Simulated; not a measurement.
**Mg started on an O site next to O started in the widest void in bixbyite In2O3, 81 atoms, charge 0 (first site at 0.610, 0.345, 0.382 in fractions of the cell)**

All numbers come from an electronic-structure code (PAW, plane waves, no spin–orbit coupling) at the single k point (¼, ¼, ¼) without its symmetry partners. The atoms were relaxed with PBEsol in a fixed cell; other functionals are single points on those atoms unless said otherwise. The valence top and gap of the host come from its small cell on a dense mesh, with the band extrema sought between the mesh points, lined up by the mean potential, PBEsol gap 1.04 eV, r²SCAN gap 1.65 eV.

Relaxed structure:

```yaml
crystal:
  lattice:
    - [10.16144, 0.00000, 0.00000]
    - [0.00000, 10.16144, 0.00000]
    - [0.00000, 0.00000, 10.16144]
  atoms:
    - { symbol: In, position: [0.25551, 0.24600, 0.25253] }
    - { symbol: In, position: [0.47135, 0.99575, 0.25473] }
    - { symbol: In, position: [0.03746, 0.99224, 0.75321] }
    - { symbol: In, position: [0.23587, 0.44476, 0.98564] }
    - { symbol: In, position: [0.75360, 0.03036, 0.00367] }
    - { symbol: In, position: [0.00363, 0.24348, 0.46822] }
    - { symbol: In, position: [0.99991, 0.74450, 0.03491] }
    - { symbol: In, position: [0.03593, 0.49166, 0.25181] }
    - { symbol: In, position: [0.25218, 0.03289, 0.50498] }
    - { symbol: In, position: [0.50654, 0.24851, 0.03859] }
    - { symbol: In, position: [0.38294, 0.61383, 0.13918] }
    - { symbol: In, position: [0.75060, 0.52424, 0.00310] }
    - { symbol: In, position: [0.25455, 0.96109, 0.00271] }
    - { symbol: In, position: [0.50429, 0.24430, 0.53698] }
    - { symbol: In, position: [0.53976, 0.99784, 0.74849] }
    - { symbol: In, position: [0.96322, 0.99571, 0.25401] }
    - { symbol: In, position: [0.75492, 0.24158, 0.25398] }
    - { symbol: In, position: [0.75389, 0.45734, 0.50331] }
    - { symbol: In, position: [0.25214, 0.52534, 0.50580] }
    - { symbol: In, position: [0.00019, 0.74413, 0.54247] }
    - { symbol: In, position: [0.99915, 0.23875, 0.96669] }
    - { symbol: In, position: [0.21980, 0.77689, 0.28850] }
    - { symbol: In, position: [0.50669, 0.73825, 0.46912] }
    - { symbol: In, position: [0.25400, 0.23882, 0.74966] }
    - { symbol: In, position: [0.47022, 0.49217, 0.75498] }
    - { symbol: In, position: [0.75617, 0.74256, 0.74857] }
    - { symbol: In, position: [0.25420, 0.74347, 0.75397] }
    - { symbol: In, position: [0.75134, 0.73954, 0.25417] }
    - { symbol: In, position: [0.75308, 0.24312, 0.75226] }
    - { symbol: In, position: [0.96522, 0.49271, 0.75086] }
    - { symbol: In, position: [0.75241, 0.95859, 0.50160] }
    - { symbol: In, position: [0.52012, 0.76058, 0.95451] }
    - { symbol: O, position: [0.39353, 0.15086, 0.38416] }
    - { symbol: O, position: [0.11119, 0.14695, 0.62057] }
    - { symbol: O, position: [0.39070, 0.39877, 0.15994] }
    - { symbol: O, position: [0.38071, 0.60972, 0.34779] }
    - { symbol: O, position: [0.62177, 0.10318, 0.15746] }
    - { symbol: O, position: [0.15865, 0.37644, 0.39076] }
    - { symbol: O, position: [0.34889, 0.37467, 0.61376] }
    - { symbol: O, position: [0.16480, 0.61196, 0.11864] }
    - { symbol: O, position: [0.11206, 0.33702, 0.11729] }
    - { symbol: O, position: [0.12174, 0.10316, 0.34657] }
    - { symbol: O, position: [0.35179, 0.11340, 0.11324] }
    - { symbol: O, position: [0.59796, 0.64503, 0.12014] }
    - { symbol: O, position: [0.38792, 0.83236, 0.12354] }
    - { symbol: O, position: [0.84373, 0.87356, 0.11279] }
    - { symbol: O, position: [0.65997, 0.37594, 0.11847] }
    - { symbol: O, position: [0.88481, 0.10191, 0.84722] }
    - { symbol: O, position: [0.65877, 0.11146, 0.61155] }
    - { symbol: O, position: [0.84887, 0.11077, 0.39437] }
    - { symbol: O, position: [0.38622, 0.10378, 0.65594] }
    - { symbol: O, position: [0.89239, 0.33781, 0.61974] }
    - { symbol: O, position: [0.89310, 0.14747, 0.12097] }
    - { symbol: O, position: [0.88686, 0.38277, 0.34767] }
    - { symbol: O, position: [0.88472, 0.60334, 0.15469] }
    - { symbol: O, position: [0.11564, 0.83787, 0.88650] }
    - { symbol: O, position: [0.12171, 0.60253, 0.66143] }
    - { symbol: O, position: [0.11352, 0.37391, 0.83736] }
    - { symbol: O, position: [0.10425, 0.64407, 0.39162] }
    - { symbol: O, position: [0.62020, 0.88026, 0.34737] }
    - { symbol: O, position: [0.11467, 0.89011, 0.15460] }
    - { symbol: O, position: [0.35323, 0.88191, 0.40141] }
    - { symbol: O, position: [0.15902, 0.87475, 0.61234] }
    - { symbol: O, position: [0.35043, 0.61092, 0.90750] }
    - { symbol: O, position: [0.39004, 0.33730, 0.88529] }
    - { symbol: O, position: [0.61264, 0.15058, 0.88543] }
    - { symbol: O, position: [0.15834, 0.11029, 0.89281] }
    - { symbol: O, position: [0.89211, 0.64656, 0.88427] }
    - { symbol: O, position: [0.88542, 0.88479, 0.65677] }
    - { symbol: O, position: [0.66810, 0.88315, 0.88356] }
    - { symbol: O, position: [0.61334, 0.83777, 0.61964] }
    - { symbol: O, position: [0.39357, 0.64588, 0.62380] }
    - { symbol: O, position: [0.89365, 0.83725, 0.38447] }
    - { symbol: O, position: [0.62203, 0.60646, 0.84710] }
    - { symbol: O, position: [0.62108, 0.38416, 0.65979] }
    - { symbol: O, position: [0.38867, 0.88641, 0.84757] }
    - { symbol: O, position: [0.84824, 0.61040, 0.61123] }
    - { symbol: O, position: [0.65619, 0.60462, 0.38928] }
    - { symbol: O, position: [0.84728, 0.37470, 0.89294] }
    - { symbol: O, position: [0.61936, 0.33132, 0.38994] }
    - { symbol: Mg, position: [0.56287, 0.47084, 0.26937] }
```

Chemical potentials μ are those of reference phases of the elements at zero temperature by the same functional (the usual solids, diamond for C, grey Sn, and the molecules H2, N2, O2, F2, Cl2, Br2 and S8).

| functional | E(defect) − E(host) − Σ nμ + q·E_VBM (eV) | monopole (eV) | alignment (eV) | formation energy at E_F = VBM (eV) | moment (μB) | wall time, shared host |
| --- | --- | --- | --- | --- | --- | --- |
| PBEsol | 0.35 | 0.00 | 0.00 | 0.35 | 0 (no spin) | 14 s on NVIDIA GB200 (relaxation) |
| r²SCAN | 1.00 | 0.00 | 0.00 | 1.00 | 0 (no spin) | 4.7 s on NVIDIA GB200 |

r²SCAN one-electron levels near the gap (the ten most localised at most), from the host's valence top:

```
level (eV)  spin  filling  atoms sharing it  element of the atom with most weight
      0.00  both     2.00              37.6                                spread
      0.01  both     2.00              37.2                                spread
      0.04  both     2.00              36.5                                spread
      0.05  both     2.00              38.0                                spread
      0.08  both     2.00              33.6                                spread
      0.11  both     2.00              34.0                                spread
      0.12  both     2.00              33.9                                spread
      0.15  both     2.00              35.7                                spread
      0.19  both     2.00              33.2                                spread
      0.22  both     2.00              30.7                                spread
```

All elements are taken at their own reference at once; growth conditions shift these energies, within the limits that competing phases set.

One k point and a cell of this size can leave errors of several tenths of an eV in such numbers.
